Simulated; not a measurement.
A crystal relaxed with r2SCAN has space group P6_3mc (No. 186) and a = 4.631 Å, c = 15.179 Å.

```json
{"atom": "Xx", "site": "2a", "x": "0.0000", "y": "0.0000", "z": "0.0003"}
{"atom": "Xx", "site": "2b", "x": "0.3333", "y": "0.6667", "z": "0.2499"}
{"atom": "Sb", "site": "2a", "x": "0.0000", "y": "0.0000", "z": "0.1871"}
{"atom": "Sb", "site": "2b", "x": "0.3333", "y": "0.6667", "z": "0.4377"}
```

The r2SCAN gap is direct at Γ: 0.04 eV. (This is within a few times the smearing of 0.02 eV, so the filling near the edges can be smeared.) With HSE06 the gap is 0.26 eV and direct, at Γ. Meshes: r2SCAN 6×6×2, HSE06 6×6×2.

Task: Which element is Xx?
A. Tl
B. In
C. Al
D. Ga

Result: B. Xx is In: InSb, 4H polytype. In is surrounded by 4 Sb at 2.83–2.84 Å; In is surrounded by 4 Sb at 2.84–2.85 Å; Sb is surrounded by 4 In at 2.83–2.84 Å; Sb is surrounded by 4 In at 2.84–2.85 Å.

All values are calculated for a non-magnetic cell, which may be hypothetical.

No spin-orbit coupling is included; it can move band edges with weight on the heavy atoms by tenths of an eV.

Gaps or overlaps of about a tenth of an eV are at the limit of these meshes: between the points read a gap can be smaller or closed.

Timing: 5 timed runs behind this (inputs of 8 atoms) took 21 s to 3.5 min of wall time each (median 37 s), on 2 threads of AMD EPYC 7R13 (Zen 3), plus one NVIDIA H100 GPU for one of the runs. The hosts were shared, so the times are rough. The program was a development build.
